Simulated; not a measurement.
**Relaxing KRbBr2**

Level of theory: DFT PBE, scalar-relativistic, plane waves, PAW. Cutoff 420 eV, Γ-centred k mesh, Gaussian smearing, no spin polarisation in the final step.

The start puts KRbBr2 on the chalcopyrite structure type (I-42d, No. 122), with K in place of Fe, Rb in place of Cu, Br in place of S, at a guessed volume.

```
CELL_PARAMETERS angstrom
-3.37709 3.37709 6.65488
3.37709 -3.37709 6.65488
3.37709 3.37709 -6.65488
ATOMIC_POSITIONS crystal
K 0.50000 0.50000 0.00000
K 0.25000 0.75000 0.50000
Rb 0.00000 0.00000 0.00000
Rb 0.75000 0.25000 0.50000
Br 0.37500 0.38240 0.50740
Br 0.61760 0.12500 0.99260
Br 0.87500 0.86760 0.49260
Br 0.13240 0.62500 0.00740
```

Cell and atoms relax at zero pressure; the relaxation can't lower the symmetry of the start. After a coarse first stage the cell is made exact in the group found at 0.06 Å.

The zero of energy is the elements' standard structures at the same level; no fitted shifts are applied.

(1) Describe the relaxed structure.

(2) What are its volume, energy, density and gap?

## Answers

(1) It keeps I-42d (No. 122). The result still has the chalcopyrite structure. Conventional cell: a = 7.657 Å, c = 15.035 Å. Around K lie 4 Br at 3.22 Å; Rb is coordinated by 4 Br at 3.37 Å; around Br lie 2 K at 3.22 Å and 2 Rb at 3.37 Å.

```
K Rb Br
1.0
    -3.82860    3.82860    7.51726
     3.82860   -3.82860    7.51726
     3.82860    3.82860   -7.51726
K Rb Br
2 2 4
Direct
  0.50000 0.50000 0.00000
  0.25000 0.75000 0.50000
  0.00000 0.00000 0.00000
  0.75000 0.25000 0.50000
  0.37500 0.39128 0.51628
  0.60872 0.12500 0.98372
  0.87500 0.85872 0.48372
  0.14128 0.62500 0.01628
```

(2) The volume per atom is 55.09 Å³. The density is 2.14 g/cm³. The energy over the elements is -1.676 eV/atom. The gap on the 4×4×4 mesh is 4.10 eV.

The final run used a 4×4×4 mesh on its 8-atom cell and 0.02 eV smearing. A structure relaxed within its symmetry needn't be a true minimum.

Cost: 3 runs of about 3.5 core-minutes in all, on Arm Neoverse V1 (shared hosts).